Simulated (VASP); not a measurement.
# SrO: forms and broadenings of the independent-particle spectrum

SrO, P6_3/mmc (no. 194), 4 atoms in the cell. PBE, independent-particle dielectric function; PAW potentials Sr_sv, O (PBE set).

## Input

INCAR.step1:
```
SYSTEM = SrO
EDIFF = 1E-8
ENCUT = 460
ISMEAR = 0
KPAR = 4
LASPH = .TRUE.
LCHARG = .FALSE.
LEPSILON = .TRUE.
LWAVE = .FALSE.
PREC = Accurate
SIGMA = 0.02
```

INCAR.step2, as INCAR.step1 but for:
```
- LEPSILON = .TRUE.
- LWAVE = .FALSE.
+ LWAVE = .TRUE.
+ NBANDS = 64
```

INCAR.step3:
```
SYSTEM = SrO
ALGO = None
CSHIFT = 0.1
EDIFF = 1E-7
ENCUT = 460
ISMEAR = 0
ISTART = 1
KPAR = 4
LASPH = .TRUE.
LCHARG = .FALSE.
LOPTICS = .TRUE.
LWAVE = .FALSE.
NBANDS = 64
NEDOS = 2000
NELM = 1
PREC = Accurate
SIGMA = 0.02
```

INCAR.step4, as INCAR.step3 but for:
```
+ LNABLA = .TRUE.
```

INCAR.step5, as INCAR.step4 but for:
```
- LNABLA = .TRUE.
+ IPEAD = 1
+ LPEAD = .TRUE.
```

INCAR.step6, as INCAR.step5 but for:
```
- IPEAD = 1
+ IPEAD = 3
```

INCAR.step7 changes the same tag again: IPEAD = 4.

INCAR.step8, as INCAR.step7 but for:
```
- CSHIFT = 0.1
- IPEAD = 4
- LPEAD = .TRUE.
+ CSHIFT = 0.05
```

INCAR.step9, as INCAR.step8 but for:
```
- CSHIFT = 0.05
+ CSHIFT = 0.2
```

INCAR.step10 changes the same tag again: CSHIFT = 0.03.

INCAR.step11, as INCAR.step10 but for:
```
- CSHIFT = 0.03
- ISMEAR = 0
+ CSHIFT = 0.1
+ ISMEAR = -5
```

INCAR.step12, as INCAR.step11 but for:
```
- ISMEAR = -5
- SIGMA = 0.02
+ ISMEAR = 0
+ SIGMA = 0.2
```

INCAR.step13, as INCAR.step12 but for:
```
- SIGMA = 0.2
+ OMEGAMAX = 12
+ SIGMA = 0.02
```

INCAR.step14, as INCAR.step13 but for:
```
- OMEGAMAX = 12
+ OMEGAMAX = 60
```

KPOINTS:
```
k-points
0
Gamma
  8 8 4
```

POSCAR:
```
SrO
1.0
    3.5532880902      0.0000000000      0.0000000000
   -1.7766440451      3.0772377531      0.0000000000
    0.0000000000      0.0000000000      6.2173039800
Sr O
2 2
Direct
    0.6666666667      0.3333333333      0.7500000000
    0.3333333333      0.6666666667      0.2500000000
    0.0000000000      0.0000000000      0.5000000000
    0.0000000000      0.0000000000      0.0000000000
```

Commands (each step's output is kept before the next begins):
```
cat potpaw_PBE.64/Sr_sv/POTCAR potpaw_PBE.64/O/POTCAR > POTCAR
cp INCAR.step1 INCAR
mpirun -np 4 vasp_std > vasp.out
rm WAVECAR CHG
cp INCAR.step2 INCAR
mpirun -np 4 vasp_std > vasp.out
cp INCAR.step3 INCAR
mpirun -np 4 vasp_std > vasp.out
cp INCAR.step4 INCAR
mpirun -np 4 vasp_std > vasp.out
cp INCAR.step5 INCAR
mpirun -np 4 vasp_std > vasp.out
cp INCAR.step6 INCAR
mpirun -np 4 vasp_std > vasp.out
cp INCAR.step7 INCAR
mpirun -np 4 vasp_std > vasp.out
cp INCAR.step8 INCAR
mpirun -np 4 vasp_std > vasp.out
cp INCAR.step9 INCAR
mpirun -np 4 vasp_std > vasp.out
cp INCAR.step10 INCAR
mpirun -np 4 vasp_std > vasp.out
cp INCAR.step11 INCAR
mpirun -np 4 vasp_std > vasp.out
cp INCAR.step12 INCAR
mpirun -np 4 vasp_std > vasp.out
cp INCAR.step13 INCAR
mpirun -np 4 vasp_std > vasp.out
cp INCAR.step14 INCAR
mpirun -np 4 vasp_std > vasp.out
```

## Result

- Direct gap on the mesh (eV): 3.08
- Gap on the mesh (eV): 3.06
- Bands: 64

One ground state, settings moved in the last step alone:

| Settings | ε at zero frequency | Mean energy of the absorption, weighted by Im ε (eV) | Time (s) |
|---|---|---|---|
| longitudinal form, CSHIFT 0.1 | 4.09 | 10.03 | 5 |
| transversal form (LNABLA) | 3.93 | 10.05 | 5 |
| finite differences (LPEAD), order 1 | 3.95 | 10.16 | 6 |
| finite differences (LPEAD), order 3 | 4.08 | 10.04 | 12 |
| finite differences (LPEAD), order 4 | 4.08 | 10.03 | 17 |
| CSHIFT 0.2 | 4.09 | 10.05 | 6 |
| tetrahedron method | 4.07 | 10.07 | 7 |
| SIGMA 0.2 | 4.09 | 10.03 | 6 |
| OMEGAMAX 12, which cuts the spectrum short | 3.28 | – | 6 |
| OMEGAMAX 60 | 4.09 | 10.03 | 6 |

The mean energy covers the spectrum up to 20 eV.

On the same mesh, density-functional perturbation theory with local fields gives ε = 3.92.

Limits: this is another structure than the stable one of the compound; the 8×8×4 mesh is coarse for a spectrum: peaks stand apart that a denser mesh merges; ε and the spectrum are means over the tensor's diagonal, which can differ by direction here.

VASP 6.6.1 took 304 s on 4 cores (Intel Xeon Platinum 8488C (Sapphire Rapids)), a shared host.
